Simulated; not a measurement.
A single layer of GdSeCl after relaxation:

```xyz
3
Lattice="3.9478 0.0000 0.0000 -1.9739 3.4189 0.0000 0.0000 0.0000 32.0000" Properties=species:S:1:pos:R:3 pbc="T T F"
Gd    0.0000    0.0000   16.0709
Se    0.0000    2.2793   17.6665
Cl    0.0000    2.2793   14.2626
```

The calculation used DFT PBE+U+D3(BJ), scalar-relativistic, plane waves, PAW. Settings: cutoff 420 eV, Γ-centred mesh 9×9×1 on the computed 3-atom cell, Gaussian smearing of 0.02 eV; U_eff Gd 6.00 eV on the f shells (Löwdin-orthogonalised atomic orbitals); collinear spin with starting moments 7.7 0.0 0.0 μB. The sheet is isolated along c (Coulomb cut-off).

For the sheet, the band gap on the sampled k points is 2.18 eV, the least direct gap is 2.24 eV and the ionisation potential from the Kohn-Sham band edge is 7.16 eV (top face), 6.49 eV (bottom face). The electron affinity from the Kohn-Sham band edge is 4.98 eV (top face), 4.31 eV (bottom face) and the moment is 7.00 μB per cell. The bader charges (e) is Gd1 1.75, Se2 -1.01, Cl3 -0.74.

The state reached may not be the lowest one. Spin-orbit coupling is left out, which matters for the bands of heavy elements. The sheet is a generated trial structure of the 1H type, which may not exist.

The PBE+U+D3(BJ) single point behind this (3 atoms in its input) took 57 s of wall time on 4 threads of Arm Neoverse V1, with a peak memory of 1.4 GiB. Launch command: `dft run input.yaml --threads 4 --pin off --max-ram 7168MiB --backend cpu --events-out ev --progress --plain --runs-dir out`. The host was shared, and the program was a development build.
